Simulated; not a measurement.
**FeBiO3 at a changed volume: ⁵⁷Fe Mössbauer parameters**

Cell: a diffraction structure from the COD, relaxed with PBE at fixed cell and then changed (volume scaled by 0.94, ions relaxed).

```cif
data_FeBiO3
_symmetry_space_group_name_H-M 'R3c:H'
_symmetry_Int_Tables_number 161
_cell_length_a 5.4631
_cell_length_b 5.4631
_cell_length_c 13.5696
_cell_angle_alpha 90.000
_cell_angle_beta 90.000
_cell_angle_gamma 120.000
loop_
_atom_site_label
_atom_site_type_symbol
_atom_site_symmetry_multiplicity
_atom_site_Wyckoff_symbol
_atom_site_fract_x
_atom_site_fract_y
_atom_site_fract_z
Fe Fe 6 a 0.6667 0.3333 0.3056
Bi Bi 6 a 0.0000 0.0000 0.2026
O O 18 b 0.0172 0.4352 0.2404
```

One atom of each set is listed; the run and its k-mesh use a cell of 10 atoms with edges of 5.46, 5.46, 5.51 Å.

Computed with an electronic-structure code: DFT, PBE, plane waves and PAW, scalar-relativistic, collinear spin, 420 eV cutoff, Γ-centred 7×8×7 k-points, Fermi–Dirac smearing 0.02 eV. Start moments as typed (μB): 5 on each Fe, none on the rest. The program fits them to the shells of the files, so those used differ somewhat.

Isomer shifts (against α-Fe) follow from the electron density at the nucleus, δ = α(ρ − ρ₀), with α = -0.366 mm s⁻¹ a₀³ and ρ₀ = 14904.00 a₀⁻³ from a line fitted to 10 measured compounds at this level of theory (rms miss 0.11 mm/s). ΔE_Q = ½eQV_zz(1 + η²/3)^½ with Q = 0.160 b for the 14.4 keV state. B_c is the Fermi-contact field along the atom's own moment; orbital and dipolar fields are not included.

(1) Where do the absorption lines lie when the magnetic splitting is averaged out (above the ordering temperature, with the gradients of this state)?

(2) And the six lines of Fe from the contact field alone, leaving the quadrupole term aside?

## Answers

(1) Fe (2 atoms a cell): δ = 0.52, |ΔE_Q| = 0.35 mm/s, a doublet at 0.35 and 0.70 mm/s.

(2) With |B_c| = 34.1 T and nuclear moments 0.090604 and -0.15532 μN the lines lie at -4.97, -2.66, -0.34, 1.39, 3.70, 6.02 mm/s, in the ratio 3:2:1:1:2:3 for a powder.

The moments were started parallel, and the run ended with some of them reversed. With these PAW files V_zz is typically within 2 to 3 % of all-electron values, but misses above 10 % occur on Fe. At this changed cell the PBE pressure is 12 GPa. The magnetic order is the one that the run reached from its start moments, not necessarily the measured one. Semilocal functionals underestimate the core's spin polarisation, so contact fields of ionic iron come out too small in magnitude.

The run behind this (10 atoms in its input) took 2.4 min on 4 threads of AMD EPYC 9R45 (Zen 5), with a peak memory of 3.1 GiB. Command: `dft run input.yaml --threads 4 --pin off --max-ram 8192MiB --backend cpu --events-out ev --progress --plain --runs-dir out`. The host was shared, and the program was a development build.
